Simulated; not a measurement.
Theory: DFT PBE, scalar-relativistic, plane waves, PAW. Several structures of Zn5Cd2Te from a search were relaxed, and the powder pattern of one of them was computed from 10° to 70° in 2θ (λ = 1.5406 Å).

Cu Kα1 powder pattern (kinematic, no thermal factors).
2θ (°) (relative intensity): 10.79 (2), 20.16 (1), 21.67 (4), 22.92 (2), 28.67 (4), 36.22 (100), 40.99 (35), 44.17 (14), 46.83 (2), 53.51 (1), 59.36 (11), 61.83 (20)

**Question.** Which structure gives it?
A.

```cif
data_structure
_symmetry_space_group_name_H-M 'P-3m1'
_symmetry_Int_Tables_number 164
_cell_length_a 3.0259
_cell_length_b 3.0259
_cell_length_c 20.2789
_cell_angle_alpha 90.000
_cell_angle_beta 90.000
_cell_angle_gamma 120.000
_cell_volume 160.80
loop_
_atom_site_label
_atom_site_type_symbol
_atom_site_symmetry_multiplicity
_atom_site_Wyckoff_symbol
_atom_site_fract_x
_atom_site_fract_y
_atom_site_fract_z
_atom_site_occupancy
Zn1 Zn 2 d 0.66667 0.33333 0.60154 1
Zn2 Zn 1 b 0.00000 0.00000 0.50000 1
Zn3 Zn 2 c 0.00000 0.00000 0.29819 1
Cd1 Cd 2 d 0.66667 0.33333 0.82439 1
Te1 Te 1 a 0.00000 0.00000 0.00000 1
```

B.

```cif
data_structure
_symmetry_space_group_name_H-M 'P4/mmm'
_symmetry_Int_Tables_number 123
_cell_length_a 4.4000
_cell_length_b 4.4000
_cell_length_c 8.1956
_cell_angle_alpha 90.000
_cell_angle_beta 90.000
_cell_angle_gamma 90.000
_cell_volume 158.67
loop_
_atom_site_label
_atom_site_type_symbol
_atom_site_symmetry_multiplicity
_atom_site_Wyckoff_symbol
_atom_site_fract_x
_atom_site_fract_y
_atom_site_fract_z
_atom_site_occupancy
Zn1 Zn 4 i 0.00000 0.50000 0.74447 1
Zn2 Zn 1 c 0.50000 0.50000 0.00000 1
Cd1 Cd 1 b 0.00000 0.00000 0.50000 1
Cd2 Cd 1 d 0.50000 0.50000 0.50000 1
Te1 Te 1 a 0.00000 0.00000 0.00000 1
```

C.

```cif
data_structure
_symmetry_space_group_name_H-M 'P3'
_symmetry_Int_Tables_number 143
_cell_length_a 4.6183
_cell_length_b 4.6183
_cell_length_c 9.5464
_cell_angle_alpha 90.000
_cell_angle_beta 90.000
_cell_angle_gamma 120.000
_cell_volume 176.33
loop_
_atom_site_label
_atom_site_type_symbol
_atom_site_symmetry_multiplicity
_atom_site_Wyckoff_symbol
_atom_site_fract_x
_atom_site_fract_y
_atom_site_fract_z
_atom_site_occupancy
Zn1 Zn 3 d 0.67040 0.67492 0.39001 1
Zn2 Zn 1 a 0.00000 0.00000 0.72182 1
Zn3 Zn 1 b 0.33333 0.66667 0.64808 1
Cd1 Cd 1 c 0.66667 0.33333 0.66372 1
Cd2 Cd 1 c 0.66667 0.33333 0.12767 1
Te1 Te 1 a 0.00000 0.00000 0.00867 1
```

**Answer.** B. Its strongest line, at 2θ = 36.22°, has d = λ/(2 sin θ) = 2.478 Å and is the (1 1 2) reflection of the conventional P4/mmm cell with a = 4.400 Å, c = 8.196 Å. The others have their strongest lines at 38.6° (P-3m1); 43.5° (P3). In energy it lies 154 meV/atom above the lowest of those shown.

These are computed cells and needn't be stable.

Timing: 3 of the runs behind this (PBE cell relaxation; inputs of 8 atoms) took 93 s to 9.3 min of wall time each, on one thread of Intel Xeon 6975P-C (Granite Rapids). Launch command: `dft run input.yaml --threads 1 --pin off --max-ram 2560MiB --backend cpu --events-out ev --progress --plain --runs-dir out`. The hosts were shared, so the times are rough. The program was a development build.
